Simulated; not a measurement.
## 4 guesses for SmHg3O and where they end

Theory: DFT PBE, scalar-relativistic, plane waves, PAW, and for the lanthanide a 4f-in-core norm-conserving potential. All cells share a 690 eV cutoff and Γ-centred k meshes spaced at most about 0.3 Å⁻¹ (about 0.25 or finer for metals, 2π included). No spin polarisation in the final relaxations.

Each guess was relaxed in cell and atoms at zero pressure, within the symmetry of its start. These are static total energies at zero pressure. Coordination counts Hg or Sm atoms around O (for each partner element, those within 1.25 times its shortest distance or 1.15 times the sum of covalent radii, where it is the nearest in units of that sum or under 1.3; a plus sign parts groups by distance over the sum of covalent radii; the shortest distance is added where it exceeds 1.18 times the sum of covalent radii).

```
guess    made from  start group  V start (Å³/atom)               end group  V end (Å³/atom)  coordination at the end  gap on mesh (eV)  E over the lowest end (meV/atom)
    1  random cell       P4/mmm               26.4                  P4/mmm             35.5                      O 2                 0                               767
    2  random cell         P6mm               24.4                    P6mm             34.1                    O 1+1                 0                                 0
    3  Ho3InN type        Pm-3m               23.1                       ?                ?                        ?                 ?                                 ?
    4  random cell        Pm-3m               28.5  Pm-3m (antiperovskite)             43.2           O 8 from 5.2 Å                 0                              1415
```

Guess 3 as it starts:

```cif
data_structure
_symmetry_space_group_name_H-M 'Pm-3m'
_symmetry_Int_Tables_number 221
_cell_length_a 4.8713
_cell_length_b 4.8713
_cell_length_c 4.8713
_cell_angle_alpha 90.000
_cell_angle_beta 90.000
_cell_angle_gamma 90.000
_cell_volume 115.60
loop_
_atom_site_label
_atom_site_type_symbol
_atom_site_symmetry_multiplicity
_atom_site_Wyckoff_symbol
_atom_site_fract_x
_atom_site_fract_y
_atom_site_fract_z
_atom_site_occupancy
Sm1 Sm 1 a 0.00000 0.00000 0.00000 1
Hg1 Hg 3 c 0.50000 0.50000 0.00000 1
O1 O 1 b 0.50000 0.50000 0.50000 1
```

Q: Predict the end of this guess and its energy over the lowest end.

A: It ends in the antiperovskite type, space group Pm-3m (No. 221), with a = 4.893 Å, 23.4 Å³/atom and no gap. It lies 0.69 eV/atom over the lowest end, above guess 2 and below guess 1. Counting Hg or Sm atoms around O, this end has O 6 from 2.4 Å and the lowest (guess 2) has O 1+1.

```xyz
5
Lattice="4.8926 0.0000 0.0000 0.0000 4.8926 0.0000 0.0000 0.0000 4.8926" Properties=species:S:1:pos:R:3 pbc="T T T"
Sm    0.0000    0.0000    0.0000
Hg    2.4463    2.4463    0.0000
Hg    0.0000    2.4463    2.4463
Hg    2.4463    0.0000    2.4463
O     2.4463    2.4463    2.4463
```

Formation energies are uncorrected and refer to the elements' standard structures at the same level (O₂ as a molecule). The references include crystalline Hg.

Q: Is the lowest end bound against the elements?

A: Yes: its formation energy is −0.63 eV/atom. A negative formation energy is needed for stability but isn't enough: competing phases decide.

These runs have no spin–orbit coupling, which can matter for Hg. A magnetic state wasn't ruled out in cells without spin, among them Pm-3m at 23.4 Å³/atom, P4/mmm, Pm-3m at 43.2 Å³/atom. Cells relaxed within their symmetry can be saddle points. A lower structure may well exist outside this small set. Some candidate types were left out of the draw beforehand, so a known form may be missing.

The lanthanide is trivalent by construction, without f bands, f moments or other valences. The reference runs of the other elements, and any phases without the lanthanide, used 420 eV, which shifts energies against them by under 10 meV/atom. The lanthanide's reference is the lowest of its hcp, dhcp and fcc cells.

Timing: 4 of the runs behind this (PBE cell relaxation; inputs of 5 atoms) needed 1.7 to 9.2 min of wall time each, on one thread of Arm Neoverse V2. Launch command: `dft run input.yaml --threads 1 --pin off --max-ram 2560MiB --backend cpu --events-out ev --progress --plain --runs-dir out`. The hosts were shared, so the times are rough. The program was a development build.
